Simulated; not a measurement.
**What a trial cell of Mg2Ti2O3 relaxes into**

Method: DFT PBE, scalar-relativistic, plane waves, PAW. Cutoff 420 eV, Gaussian smearing, Γ-centred meshes. Cell and atoms relax first on a coarse mesh, the cell is then made exact in the group found at 0.06 to 0.08 Å, and last on a converged mesh; the steps can't lower the symmetry of their start. Collinear spin, starting moments Ti 1.0 (×2) μB; the moments died out early, so the last step has no spin.

The guess for Mg2Ti2O3 was proposed by analogy with related compounds (P-3m1, No. 164). Its size is a guess.

```
Mg Ti O
1.0
     3.05000    0.00000    0.00000
    -1.52500    2.64138    0.00000
     0.00000    0.00000   10.60000
Mg Ti O
2 2 3
Direct
  0.33333 0.66667 0.12200
  0.66667 0.33333 0.87800
  0.66667 0.33333 0.36500
  0.33333 0.66667 0.63500
  0.00000 0.00000 0.24500
  0.00000 0.00000 0.75500
  0.00000 0.00000 0.00000
```

Formation energies are uncorrected and refer to the elements' standard structures at the same level (O₂ as a molecule).

**Question.** Which structure results?

**Answer.** The symmetry stays P-3m1 (No. 164). The volume per atom shrinks by 10.2 %, from 12.2 to 11.0 Å³. The shortest distance goes from 2.17 Å (Ti–O) to 2.14 Å (Mg–O). Conventional cell: a = 2.953 Å, c = 10.154 Å. Around Mg lie 6 O at 2.14–2.15 Å, 9 Mg at 2.95–3.12 Å and 3 Ti at 3.17 Å; around Ti lie 3 O at 2.20 Å, 3 Ti at 2.77 Å, 6 Ti at 2.95 Å and 3 Mg at 3.17 Å; around O on a site of symmetry 3m lie 3 Mg at 2.14 Å and 3 Ti at 2.20 Å; O on a site of symmetry -3m is surrounded by 6 Mg at 2.15 Å.

```
Mg Ti O
1.0
     2.95282    0.00000    0.00000
    -1.47641    2.55722    0.00000
     0.00000    0.00000   10.15359
Mg Ti O
2 2 3
Cartesian
  0.0000 1.7048 1.3078
  1.4764 0.8524 8.8458
  1.4764 0.8524 3.9828
  0.0000 1.7048 6.1708
  0.0000 0.0000 2.5999
  0.0000 0.0000 7.5537
  0.0000 0.0000 0.0000
```

**Question.** Give its energy and gap.

**Answer.**

| Property | Result |
| --- | --- |
| Energy over the elements | −2.14 eV/atom |
| Gap on the 12×12×4 mesh of the 7-atom cell | 0 eV (a metal) |

The last run used Gaussian smearing of 0.10 eV. A later test with randomly moved atoms came back to the same energy, though modes that don't fit the test's cell weren't probed. Another cell of the same search, in R-3m, lies 87 meV/atom lower, so this cell isn't the stable form at this level.

Cost: 3 of the runs behind this (PBE cell relaxation; inputs of 7 atoms) took 21 to 74 s of wall time each, on one thread of Intel Xeon 6975P-C (Granite Rapids). Launch command: `dft run input.yaml --threads 1 --pin off --max-ram 2560MiB --backend cpu --events-out ev --progress --plain --runs-dir out`. The hosts were shared with other jobs. The program was a development build.
